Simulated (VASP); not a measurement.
# Si49H20 in VASP: further runs, part 2 of 3

VASP 6.6.1. Earlier steps stand in the parts before.

**3. Single point, PBE**

INCAR reads:

```
PREC = Accurate
ENCUT = 400
EDIFF = 1E-7
ISMEAR = 0
SIGMA = 0.05
LREAL = Auto
LASPH = True
NELM = 60
ALGO = Fast
ISIF = 2
LWAVE = False
LCHARG = False
GGA = PE
NBANDS = 148
ISYM = 0
NCORE = 4
```

KPOINTS reads:

```
regular mesh
0
Gamma
  1 1 1
```

POSCAR reads:

```
Si49H20                                 
1.0
    7.6805938572      7.6805938572      0.0000000000
   -7.6805938572      7.6805938572      0.0000000000
    0.0000000000      0.0000000000     23.4276500000
  Si              H             
    49    20
Selective dynamics
Direct
     0.6850347753211871    0.3150153620507258    0.4099212245049227   T   T   T
     0.8140879032177110    0.6823086125087277    0.4098382300703891   T   T   T
     0.0494575251793559    0.9506349023477090    0.4285077640363855   T   T   T
     0.3177084997107052    0.1859584836266453    0.4098259411213017   T   T   T
     0.9631238130968058    0.5402075739962406    0.4384004540630693   T   T   T
     0.2057059286441584    0.7942373151416487    0.4273986491909372   T   T   T
[... 32 lines left out ...]
     0.5026418964912677    0.9970596787290652    0.2028091645486515   T   T   T
     0.4954363101666276    0.5045699992544034    0.2026981231222590   T   T   T
     0.8750000000000000    0.3750000000000000    0.1455075519999980   F   F   F
     0.8750000000000000    0.8750000000000000    0.1455075519999980   F   F   F
     0.1250000000000000    0.1250000000000000    0.1455075519999980   F   F   F
     0.3750000000000000    0.3750000000000000    0.1455075519999980   F   F   F
     0.1250000000000000    0.6250000000000000    0.1455075519999980   F   F   F
     0.3750000000000000    0.8750000000000000    0.1455075519999980   F   F   F
     0.6250000000000000    0.1250000000000000    0.1455075519999980   F   F   F
     0.6250000000000000    0.6250000000000000    0.1455075519999980   F   F   F
     0.2549961241253126    0.7446329117268577    0.5223659146352354   T   T   T
     0.9516281893000027    0.2983718106999973    0.1067115139999970   F   F   F
     0.7983718106999973    0.4516281893000027    0.1067115139999970   F   F   F
     0.9516281893000027    0.7983718106999973    0.1067115139999970   F   F   F
     0.7983718106999973    0.9516281893000027    0.1067115139999970   F   F   F
     0.2016281893000027    0.0483718106999973    0.1067115139999970   F   F   F
     0.0483718106999973    0.2016281893000027    0.1067115139999970   F   F   F
[... 8 lines left out ...]
     0.7016281893000027    0.5483718106999973    0.1067115139999970   F   F   F
     0.5483718106999973    0.7016281893000027    0.1067115139999970   F   F   F
     0.3854520338611633    0.7799898940680036    0.5344089890010327   T   T   T
     0.1726160207692761    0.8119220591723437    0.5628562295548851   T   T   T
     0.2398751351932268    0.6092900076943980    0.5315903520260601   T   T   T
     0.0124541161723247    0.9876189226059359    0.4878090062739190   T   T   T
```

Potentials or basis: VASP PAW PBE potentials, release 64 (Si, H).

The run is started by

```bash
$ cat potpaw_PBE.64/Si/POTCAR potpaw_PBE.64/H/POTCAR > POTCAR
$ mpirun -np 8 vasp_gam > vasp.out
```

OUTCAR:

```text
PREC = Accurate
   ENCUT = 400
   EDIFF = 1E-7
   ISMEAR = 0
   LREAL = Auto
   LASPH = True
   NELM = 60
   ISIF = 2
   GGA = PE
   ISYM = 0

 ion  position               nearest neighbor table
   1  0.685  0.315  0.410-   9 2.34  15 2.34   8 2.35  24 3.13  20 3.13
   2  0.814  0.682  0.410-  16 2.33  10 2.33   5 2.33  24 3.09
   3  0.049  0.951  0.429-  69 1.50  11 2.35  10 2.35   6 2.40
   4  0.318  0.186  0.410-  12 2.33  11 2.33   7 2.33  20 3.09
   5  0.963  0.540  0.438-   2 2.33   9 2.37  13 2.38
   6  0.206  0.794  0.427-  49 2.35  13 2.36  14 2.36   3 2.40
   7  0.460  0.037  0.438-   4 2.33  15 2.37  14 2.38
   8  0.539  0.461  0.440-   1 2.35  12 2.37  16 2.37
   9  0.874  0.390  0.377-   1 2.34   5 2.37  17 2.37  24 2.37
  10  0.883  0.872  0.376-   2 2.33   3 2.35  23 2.37  18 2.38
  11  0.128  0.117  0.376-   4 2.33   3 2.35  17 2.37  19 2.38
  12  0.388  0.377  0.378-   4 2.33   8 2.37  21 2.38  20 2.38
  13  0.113  0.630  0.377-  18 2.33   6 2.36  21 2.37   5 2.38
  14  0.370  0.887  0.377-  19 2.33   6 2.36  22 2.37   7 2.38
  15  0.610  0.126  0.377-   1 2.34   7 2.37  23 2.37  20 2.37
  16  0.623  0.612  0.378-   2 2.33   8 2.37  22 2.38  24 2.38
  17  0.998  0.252  0.324-  11 2.37   9 2.37  29 2.37  25 2.38
  18  0.002  0.750  0.312-  27 2.32  26 2.32  13 2.33  10 2.38
  19  0.250  0.998  0.312-  27 2.32  28 2.32  14 2.33  11 2.38
  20  0.498  0.251  0.312-  28 2.32  32 2.33  15 2.37  12 2.38   4 3.09   1 3.13
  21  0.249  0.501  0.325-  13 2.37  12 2.38  30 2.38  29 2.38
  22  0.499  0.751  0.325-  14 2.37  16 2.38  30 2.38  31 2.38
  23  0.748  0.002  0.324-  10 2.37  15 2.37  31 2.37  25 2.38
  24  0.749  0.502  0.312-  26 2.32  32 2.33   9 2.37  16 2.38   2 3.09   1 3.13
  25  0.873  0.127  0.265-  33 2.37  23 2.38  17 2.38  35 2.38
  26  0.876  0.625  0.257-  18 2.32  24 2.32  37 2.33  34 2.33
  27  0.124  0.876  0.256-  18 2.32  19 2.32  38 2.33  35 2.33
  28  0.375  0.124  0.257-  19 2.32  20 2.32  39 2.33  36 2.33
  29  0.126  0.375  0.265-  17 2.37  36 2.38  37 2.38  21 2.38
  30  0.373  0.627  0.265-  38 2.38  21 2.38  22 2.38  40 2.38
[... 37 lines left out ...]
  68  0.240  0.609  0.532-  49 1.49
  69  0.012  0.988  0.488-   3 1.50

IMPORTANT INFORMATION: All symmetrisations will be switched off!
NOSYMM: (Re-)initialisation of all symmetry stuff for point group C_1.

----------------------------------------------------------------------------------------

                                     Primitive cell

  volume of cell :    2764.0655

  direct lattice vectors                    reciprocal lattice vectors
     7.680593857  7.680593857  0.000000000     0.065099133  0.065099133  0.000000000
    -7.680593857  7.680593857  0.000000000    -0.065099133  0.065099133  0.000000000
     0.000000000  0.000000000 23.427650000     0.000000000  0.000000000  0.042684606

  length of vectors
    10.862000000 10.862000000 23.427650000     0.092064077  0.092064077  0.042684606

  position of ions in fractional coordinates (direct lattice)
     0.685034775  0.315015362  0.409921225
     0.814087903  0.682308613  0.409838230
     0.049457525  0.950634902  0.428507764
     0.317708500  0.185958484  0.409825941
     0.963123813  0.540207574  0.438400454
     0.205705929  0.794237315  0.427398649
[... 61 lines left out ...]
     0.239875135  0.609290008  0.531590352
     0.012454116  0.987618923  0.487809006

  ion indices of the primitive-cell ions
   primitive index   ion index
                 1           1
                 2           2
                 3           3
                 4           4
                 5           5
                 6           6
[... 61 lines left out ...]
                68          68
                69          69

[... 30 lines left out ...]
   number of dos      NEDOS =    301   number of ions     NIONS =     69
   total plane-waves  NPLWV = 829440
   dimension x,y,z NGX =    72 NGY =   72 NGZ =  160
   dimension x,y,z NGXF=   144 NGYF=  144 NGZF=  320
   ions per type =              49  20
   NGX,Y,Z   is equivalent  to a cutoff of  11.02, 11.02, 11.35 a.u.
   NGXF,Y,Z  is equivalent  to a cutoff of  22.04, 22.04, 22.71 a.u.
 SYSTEM =  unknown system
   PREC   = accura    normal or accurate (medium, high low for compatibility)
   ISTART =      0    job   : 0-new  1-cont  2-samecut
   ICHARG =      2    charge: 1-file 2-atom 10-const
   ISPIN  =      1    spin polarized calculation?
   LNONCOLLINEAR =      F non collinear calculations
   LSORBIT =      F    spin-orbit coupling
   LASPH  =      T    aspherical Exc in radial PAW
   ENCUT  =  400.0 eV  29.40 Ry    5.42 a.u.  17.71 17.71 38.20*2*pi/ulx,y,z
   NELM   =     60;   NELMIN=  2; NELMDL= -5     # of ELM steps
   EDIFF  = 0.1E-06   stopping-criterion for ELM
   LREAL  =      T    real-space projection
   EDIFFG = 0.1E-05   stopping-criterion for IOM
   NSW    =      0    number of steps for IOM
   IBRION =     -1    ionic relax: 0-MD 1-quasi-New 2-CG
   NFREE  =      0    steps in history (QN), initial steepest desc. (CG)
   ISIF   =      2    stress and relaxation
   ISYM   =      0    0-nonsym 1-usesym 2-fastsym
   POTIM  = 0.5000    time-step for ionic-motion
   TEBEG  =    0.0;   TEEND  =   0.0 temperature during run
   PSTRESS=    0.0 pullay stress
   NELECT =     216.0000    total number of electrons
   NUPDOWN=      -1.0000    fix difference up-down
   EMIN   =  10.00;   EMAX   =-10.00  energy-range for DOS
   EFERMI =   0.00;   METHOD = LEGACY
   ISMEAR =     0;   SIGMA  =   0.05  broadening in eV -4-tet -1-fermi 0-gaus
   EFERMI_NEDOS =   21; number of points for ismear=-14 and -15
   IALGO  =     68    algorithm
   IMIX   =      4    mixing-type and parameters
     AMIX     =   0.40;   BMIX     =  1.00
     AMIX_MAG =   1.60;   BMIX_MAG =  1.00
  volume/ion in A,a.u.               =      40.06       270.33
  Fermi-wavevector in a.u.,A,eV,Ry     =   0.699912  1.322641  6.665175  0.489877
  Thomas-Fermi vector in A             =   1.783921
   LORBIT       =      0    0 simple, 1 ext, 2 COOP (PROOUT), +10 PAW based schemes
   GGA     = PE    functional components
   LHFCALC =     F    Hartree Fock is set to
   AEXX    =    0.0000 exact exchange contribution
   IVDW    =     0    specifies the selected vdW correction
   LEPSILON=     F    determine dielectric tensor
   LRPA    =     F    only Hartree local field effects (RPA)
 non-spin polarized calculation
 RMM-DIIS sequential band-by-band and
 Gauss-broadening in eV      SIGMA  =   0.05
  energy-cutoff  :      400.00
  volume of cell :     2764.07
 maximum number of plane-waves:     25105
 NGX is ok and might be reduce to    70
   NGX = 35   NGY = 35   NGZ = 77

 number of electron     215.9999971 magnetization

 Free energy of the ion-electron system (eV)
  ---------------------------------------------------
  ext. energy  EPLUGINS =         0.00000000
  ---------------------------------------------------
  free energy    TOTEN  =      -320.44393497 eV

  energy without entropy =     -320.44393497  energy(sigma->0) =     -320.44393497

 E-fermi :  -0.8756     XC(G=0):  -4.2387

 val. band max:       -1.1251476759   @ k =   0.0000   0.0000   0.0000
 cond. band min:      -0.6240171744   @ k =   0.0000   0.0000   0.0000
 fundamental gap:      0.5011305015
 Fermi energy:        -0.8756274673

 k-point     1 :       0.0000    0.0000    0.0000
  band No.  band energies     occupation
      1     -12.5971      2.00000
      2     -11.7517      2.00000
      3     -11.7465      2.00000
      4     -11.7035      2.00000
      5     -11.3113      2.00000
      6     -11.3045      2.00000
[... 112 lines left out ...]
    119       1.0559      0.00000
    120       1.0856      0.00000
 [bands above 120 left out]

------------------------ aborting loop because EDIFF is reached ----------------------------------------

  FORCE on cell =-STRESS in cart. coord.  units (eV):
  Direction    XX          YY          ZZ          XY          YZ          ZX
  --------------------------------------------------------------------------------------
  -------------------------------------------------------------------------------------
  Total       27.4734173     16.6523698      5.2954727      0.0026703     -0.0310389      1.0137444
  in kB       15.9248350      9.6524665      3.0694954      0.0015478     -0.0179916      0.5876121
  external PRESSURE =       9.5489323 kB  Pullay stress =       0.0000000 kB

 VOLUME and BASIS-vectors are now :
 -----------------------------------------------------------------------------
  energy-cutoff  :      400.00
  volume of cell :     2764.07
      direct lattice vectors                 reciprocal lattice vectors
     7.680593857  7.680593857  0.000000000     0.065099133  0.065099133  0.000000000
    -7.680593857  7.680593857  0.000000000    -0.065099133  0.065099133  0.000000000
     0.000000000  0.000000000 23.427650000     0.000000000  0.000000000  0.042684606

 POSITION                                       TOTAL-FORCE (eV/Angst)
 -----------------------------------------------------------------------------------
      2.84197      7.68098      9.60349        -0.106529      0.000171     -0.078853
      1.01214     11.49321      9.60155         0.142243     -0.015119     -0.104262
     -6.92158      7.68130     10.03893        -0.005814     -0.000213      0.087488
      1.01192      3.86846      9.60126         0.142105      0.015189     -0.104178
      3.24825     11.54648     10.27069        -0.069775     -0.013878      0.069615
     -4.52027      7.68016     10.01295         0.002050     -0.000073      0.085960
[... 61 lines left out ...]
     -2.83733      6.52209     12.45391         0.014961      0.006119      0.014651
     -7.48984      7.68115     11.42822        -0.004826      0.000067      0.004985
 -----------------------------------------------------------------------------------
    total drift:                                0.000484      0.000175     -0.036960

  FREE ENERGIE OF THE ION-ELECTRON SYSTEM (eV)
  ---------------------------------------------------
  free  energy   TOTEN  =      -320.4439349692 eV

  energy  without entropy=     -320.4439349692  energy(sigma->0) =     -320.44393497
```

Run time: 96 s. Hardware: 8 MPI ranks of Intel Xeon 6975P-C (Granite Rapids), shared host; peak memory 0.34 GiB.

Results:

```
Free energy            : -320.4439 eV
Largest force          : 0.386 eV/Å
Band gap on the k mesh : 0.50 eV, direct
```

Forces in eV/Å, atoms in the order of the input:
```
Si  -0.107  0.000 -0.079
Si   0.142 -0.015 -0.104
Si  -0.006  0.000  0.087
Si   0.142  0.015 -0.104
Si  -0.070 -0.014  0.070
Si   0.002  0.000  0.086
Si  -0.070  0.013  0.069
Si   0.072  0.000  0.069
Si  -0.034 -0.020  0.094
Si   0.004 -0.039  0.068
Si   0.004  0.039  0.068
Si   0.043 -0.010  0.085
Si  -0.016 -0.033  0.080
Si  -0.016  0.032  0.080
Si  -0.033  0.020  0.094
Si   0.043  0.010  0.085
Si   0.016 -0.002  0.022
Si  -0.035 -0.055  0.081
Si  -0.035  0.055  0.082
Si   0.001 -0.013  0.161
Si  -0.001  0.002  0.014
Si  -0.001 -0.002  0.014
Si   0.016  0.002  0.022
Si   0.001  0.013  0.161
Si   0.013  0.000 -0.005
Si  -0.010  0.005 -0.022
Si  -0.005  0.000 -0.036
Si  -0.010 -0.005 -0.022
Si  -0.008 -0.014 -0.006
Si   0.008  0.000 -0.020
Si  -0.008  0.014 -0.006
Si  -0.004  0.000 -0.033
Si   0.015  0.000 -0.049
Si   0.003 -0.005 -0.055
Si   0.006  0.000 -0.038
Si   0.003  0.005 -0.055
Si   0.017  0.004 -0.052
Si   0.016  0.000 -0.049
Si   0.017 -0.004 -0.052
Si  -0.004  0.000 -0.047
Si   0.261  0.025 -0.114
Si  -0.348 -0.019 -0.163
Si  -0.349  0.020 -0.164
Si  -0.324 -0.002 -0.134
Si   0.296 -0.001 -0.170
Si   0.296  0.001 -0.169
Si   0.260 -0.024 -0.113
Si  -0.325  0.002 -0.135
Si   0.026 -0.001  0.075
H   -0.280 -0.023 -0.019
H    0.263  0.023  0.057
H   -0.257  0.028  0.073
H    0.291 -0.025 -0.041
H   -0.257 -0.027  0.074
H    0.291  0.025 -0.041
H   -0.257  0.025  0.071
H    0.297 -0.030 -0.030
H   -0.294  0.008 -0.030
H    0.266 -0.016  0.053
H   -0.293 -0.008 -0.030
H    0.266  0.016  0.053
H   -0.280  0.023 -0.019
H    0.263 -0.023  0.057
H   -0.257 -0.025  0.071
H    0.297  0.030 -0.030
H    0.011 -0.003  0.018
H    0.017 -0.005  0.022
H    0.015  0.006  0.015
H   -0.005  0.000  0.005
```

[end of part 2 of 3]
